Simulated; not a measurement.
# ⁸⁷Rb nuclear quadrupole resonance in Rb3HS2O8

Cell: a refined structure from the COD, ions relaxed with PBE at fixed cell.

Space group C2/c (No. 15); a = 15.0410, b = 5.8570, c = 10.0950 Å, β = 102.50°.

| site | Wyckoff | site symmetry | x | y | z |
| --- | --- | --- | --- | --- | --- |
| Rb1 | 4e | 2 | 0.5000 | 0.7460 | 0.7500 |
| Rb3 | 8f | 1 | 0.6912 | 0.7272 | 0.1520 |
| H | 4b | -1 | 0.5000 | 0.0000 | 0.5000 |
| S | 8f | 1 | 0.3838 | 0.2202 | 0.5358 |
| O13 | 8f | 1 | 0.4884 | 0.1780 | 0.5564 |
| O17 | 8f | 1 | 0.3460 | 0.0228 | 0.5972 |
| O21 | 8f | 1 | 0.3471 | 0.2320 | 0.3872 |
| O25 | 8f | 1 | 0.8721 | 0.9372 | 0.6043 |

One atom of each set is listed; the run and its k-mesh use a cell of 28 atoms with edges of 8.07, 8.07, 10.10 Å.

Method: Kohn–Sham DFT, r2SCAN, plane waves and PAW, scalar-relativistic, 500 eV cutoff, Γ-centred 4×4×2 k-points, Fermi–Dirac smearing 0.02 eV.

⁸⁷Rb: I = 3/2, Q = 133.5 mb (year-2017 value). Static lattice, zero field.

Problem. Predict the zero-field ⁸⁷Rb lines of each site.

Solution. For I = 3/2 there is one line, ν = (|C_Q|/2)(1 + η²/3)^½.

```csv
site,atoms,V_zz (10²¹ V/m²),C_Q (MHz),η,line frequencies (MHz)
Rb1,2,-4.04,-13.0,0.03,6.51
Rb3,4,2.47,7.97,0.43,4.10
```

Problem. And for ⁸⁵Rb (I = 5/2, Q = 276.0 mb) on Rb1?

Solution. C_Q scales with Q to -26.9 MHz, with lines at 4.04, 8.08 MHz.

The largest force is 0.8 eV/Å, so the atoms aren't at the calculated equilibrium and relaxing them would move these values. Without spin–orbit coupling (the program notes it for Rb) the gradients can shift by some per cent, and by up to a factor of two, as the program warns.

Run time: the run behind this (28 atoms in its input) needed 72 s of wall time on one thread of Intel Xeon 6975P-C (Granite Rapids). The command was `dft run input.yaml --threads 1 --pin off --max-ram 3072MiB --backend cpu --events-out ev --progress --plain --runs-dir out`. The host was shared with other jobs. The program was a development build.
